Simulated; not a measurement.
input.yaml

```yaml
crystal:
  lattice:
    - [0.0, 3.1463715427, 3.1463715427]
    - [3.1463715427, 0.0, 3.1463715427]
    - [3.1463715427, 3.1463715427, 0.0]
  atoms:
    - { symbol: Hg, position: [0.125, 0.125, 0.125] }
    - { symbol: Hg, position: [0.875, 0.875, 0.875] }
hamiltonian:
  xc: revpbe
  pseudopotentials:
    kind: paw
    paw:
      Hg: "pseudopotentials/Hg.paw"
basis:
  ecutwfc: 420
  fft_grid_basis: typed
kpoints:
  mp_grid: { grid: [9, 9, 9], shift: [0, 0, 0] }
magnetization:
  spin_polarized: false
scf:
  occupations: { method: fermi_dirac, width: 0.1 }
relax:
  max_steps: 60
  f_tol: 0.01
  cell: {}
```

Terminal output

```
Engine: dft, aarch64-unknown-linux-gnu
Pseudopotentials: kind: paw
Pseudopotential: Hg, paw, valence charge 20, recommended cutoff 420 eV (normal) 
Functional definition: revPBE
  parameter kappa = 1.245
  parameter beta = 0.06672455060314922
  exchange = pbe_x(kappa = kappa, mu = beta*pi^2/3)
  correlation = pbe_c(beta = beta)
Crystal: 2 atoms, lattice volume = 62.296 Å³
Basis set: ecut = 420 eV, 1243 PW (Γ), exchange–correlation on 60×60×60 points (8 copies of the dense FFT grid, shifted against one another)
Bands: 24, of which v1, the nominal top of the filled ones, is band 20 counted from 1 (19 counted from 0)
Symmetry: 48 space group operations
Space group: Fd-3m (ITA 227), of the structure as read, at distance tolerance 4.0e-5 Å
k-points: 35 of 729
Non-local potential: Hg, projectors of the file, l = 0: 3, l = 1: 2, l = 2: 2, l = 3: 1
PAW form: soft (Blöchl's): semilocal exchange-correlation on the pseudo side does not see the compensation charge
PAW frozen core: Hg, regenerated for the run's functional, and the local potential with it (the file was generated under x = pbe(κ = 0.804, μ = 0.2195149727645171), c = pbe(β = 0.06672455060314922))
PAW one-centre angular grid: Hg, 590 points (default); XC on 64 Gauss nodes
Initial density: superposition of atomic densities (neutral atoms: chi_scale 0, normalization atom), corrected by the library's trained network
Initial wavefunctions: pseudopotential atomic-orbital guess
Functional: x = revpbe(κ = 1.245, μ = 0.2195149727645171), c = pbe(β = 0.06672455060314922)
SCF iter   1: F=—  HF=-27647.118996 eV  |F-HF|=—  |Δ(HF+E_count)|=         —  Δρ=1.99e-3  dr2=2.78e-3  ethr=1.77e-3  ⟨swp⟩=5.9  Hψ=3355  notcnv=0
SCF iter   2: F=—  HF=-27647.121583 eV  |F-HF|=—  |Δ(HF+E_count)|=   2.59e-3  Δρ=2.32e-3  dr2=2.83e-3  ethr=6.96e-6  ⟨swp⟩=2.0  Hψ=1749  notcnv=0
SCF iter   3: F=—  HF=-27647.120689 eV  |F-HF|=—  |Δ(HF+E_count)|=   8.93e-4  Δρ=1.76e-4  dr2=1.99e-5  ethr=6.96e-6  ⟨swp⟩=2.7  Hψ=1447  notcnv=0
SCF iter   4: F=—  HF=-27647.120694 eV  |F-HF|=—  |Δ(HF+E_count)|=   4.61e-6  Δρ=4.36e-5  dr2=1.56e-6  ethr=4.97e-8  ⟨swp⟩=2.0  Hψ=1359  notcnv=0
SCF iter   5: F=—  HF=-27647.120695 eV  |F-HF|=—  |Δ(HF+E_count)|=   1.25e-6  Δρ=1.62e-5  dr2=1.81e-7  ethr=3.90e-9  ⟨swp⟩=2.0  Hψ=1259  notcnv=0
SCF iter   6: F=-27647.120695 eV  HF=-27647.120695 eV  |F-HF|=7.66e-9  |Δ(HF+E_count)|=   1.20e-7  Δρ=2.07e-6  dr2=2.67e-9  ethr=2.50e-10  ⟨swp⟩=4.6  Hψ=2828  notcnv=0
SCF 1 converged in 6 iterations: F = -27647.120695 eV  dr2 = 2.67e-9
relax step   1: F+E_penalty+E_count = -27647.12069535 eV  Δ(F+E_penalty+E_count) = +0.000e0 eV  max|allowed force component| = 2.313e-17 eV/Å  Δτ_max = 0.0000 Å  P = +9.282 GPa  Ω = 62.296 Å³  (6 SCF iters, dr2 threshold 1.00e-7 eV, accepted)
...
SCF iter   2: F=—  HF=-27648.042944 eV  |F-HF|=—  |Δ(HF+E_count)|=   2.89e-2  Δρ=2.44e-4  dr2=8.31e-6  ethr=4.81e-7  ⟨swp⟩=2.9  Hψ=1452  notcnv=0
SCF iter   3: F=—  HF=-27648.055551 eV  |F-HF|=—  |Δ(HF+E_count)|=   1.26e-2  Δρ=1.23e-4  dr2=1.26e-5  ethr=2.08e-8  ⟨swp⟩=3.0  Hψ=1471  notcnv=0
SCF iter   4: F=—  HF=-27648.059352 eV  |F-HF|=—  |Δ(HF+E_count)|=   3.80e-3  Δρ=7.15e-5  dr2=6.22e-6  ethr=2.08e-8  ⟨swp⟩=3.0  Hψ=1458  notcnv=0
SCF iter   5: F=—  HF=-27648.061094 eV  |F-HF|=—  |Δ(HF+E_count)|=   1.74e-3  Δρ=7.28e-6  dr2=1.42e-7  ethr=1.55e-8  ⟨swp⟩=3.1  Hψ=1476  notcnv=0
SCF iter   6: F=—  HF=-27648.061029 eV  |F-HF|=—  |Δ(HF+E_count)|=   6.44e-5  Δρ=1.61e-6  dr2=1.12e-8  ethr=3.54e-10  ⟨swp⟩=2.9  Hψ=1293  notcnv=0
SCF iter   7: F=—  HF=-27648.061029 eV  |F-HF|=—  |Δ(HF+E_count)|=   1.14e-7  Δρ=3.95e-7  dr2=9.61e-10  ethr=2.79e-11  ⟨swp⟩=2.0  Hψ=1260  notcnv=0
SCF iter   8: F=—  HF=-27648.061029 eV  |F-HF|=—  |Δ(HF+E_count)|=   2.39e-8  Δρ=1.54e-7  dr2=9.96e-11  ethr=2.40e-12  ⟨swp⟩=2.9  Hψ=1292  notcnv=0
SCF iter   9: F=-27648.061029 eV  HF=-27648.061029 eV  |F-HF|=5.09e-11  |Δ(HF+E_count)|=   1.21e-9  Δρ=3.17e-8  dr2=4.92e-12  ethr=1.00e-12  ⟨swp⟩=6.0  Hψ=3712  notcnv=0
SCF 30 converged in 9 iterations: F = -27648.061029 eV  dr2 = 4.92e-12
relax step  30: F+E_penalty+E_count = -27648.06102926 eV  Δ(F+E_penalty+E_count) = -3.185e-3 eV  max|allowed force component| = 1.301e-17 eV/Å  Δτ_max = 0.0000 Å  P = +0.038 GPa  Ω = 279.269 Å³  stress off target by 3.78e-2 GPa  SCF on the basis re-selected at this cell (its energy is not comparable with the rows above)  (9 SCF iters)
basis re-selected at this cell: Δ(F+E_penalty+E_count) = -3.185e-3 eV, ΔP = +0.023 GPa vs the last step (what re-selecting the basis moved, of the pressure what is left beyond the Pulay correction that the steps carried, after the strain that the cell walked since its last selection, with what the two solves' SCF thresholds leave and, on support functions, any second-order correction that the steps lacked; it is no measure of the basis error at this ecutwfc). The dense FFT grid was sized anew with the basis: this SCF ran on 50×50×50 points, the steps before it on 48×48×48, so part of this shift can come from that change (see relax.cell in the input reference). This SCF's stress stands 3.78e-2 GPa from its target on what of the cell is left free (relax.cell.stress_tol is 5.00e-2 GPa) and its largest allowed force component is 1.30e-17 eV/Å (relax.f_tol is 1.00e-2 eV/Å): within both
SCF converged after 9 iterations
Free energy (F): -27648.061029 eV
Harris-Foulkes:  -27648.061029 eV  (|F-HF|=5.09e-11)
Internal energy: -27648.061029 eV  (E = F + TS)
E sigma→0 (E₀):  -27648.061029 eV
Fermi energy:    -0.916110 eV
--- Per-component energies (eV) ---
  E_band       = -1363.734738
  E_kinetic    = 1211.713049
  E_local      = -10013.956997  (includes V_loc(G=0)·N_el)
  E_nonlocal   = 145.107107
  E_hartree    = 4354.068049
  E_xc         = -440.728292
  E_vxc        = -522.329953  (∫ρ·V_xc dr)
  E_paw        = -19913.881046  (= ΣΔE_a)
  E_vpaw       = -892.405679  (= ΣTr[D̂ρ^β])
  E_aug_tail   = 0.001884  (compensation charges beyond the density's cutoff)
  E_ewald      = -2990.301146
  E_core_change = -0.083637  (= ΣΔE_core)
  E_smearing   = -0.000000  (= −TS)
  E_closure    = 0.000000  (closes the sum)
  Σ components = -27648.061029   (vs F -27648.061029, Δ=0.00e0)
--- Forces (eV/Å), atoms counted from 1 ---
  atom   1  Hg    -0.00000000    -0.00000000    -0.00000000
  atom   2  Hg     0.00000000     0.00000000     0.00000000
  max |Σ_I F_I| component: 6.36e-18 eV/Å
--- Stress (GPa, compression-positive) ---
        0.037836       0.000000       0.000000
        0.000000       0.037836      -0.000000
        0.000000      -0.000000       0.037836
  P = ⅓ Tr σ = 0.0378 GPa (0.378 kbar)
--- Relaxed structure (25 steps of the walk, 24 accepted, 5 SCFs on fresh bases) ---
  F+E_penalty+E_count = -27648.06102926 eV   max|allowed force component| = 1.301e-17 eV/Å   (the final SCF, on the basis selected at the relaxed cell)
  cell:  # Å, volume = 279.2690 Å³
    - [-9.93000455466048e-33, 5.187971265045066, 5.187971265045066]
    - [5.187971265045066, -6.252976637003927e-33, 5.187971265045066]
    - [5.187971265045066, 5.187971265045066, -8.268037275253228e-34]
  atoms:
    - { symbol: Hg, position: [0.12500000000000003, 0.12500000000000003, 0.12500000000000003] }
    - { symbol: Hg, position: [0.8750000000000002, 0.8750000000000002, 0.8750000000000002] }
```

Timing: the revPBE relaxation behind this (2 atoms in its input) took 74 s (wall time) on 2 threads (processor not recorded). The program was a development build.
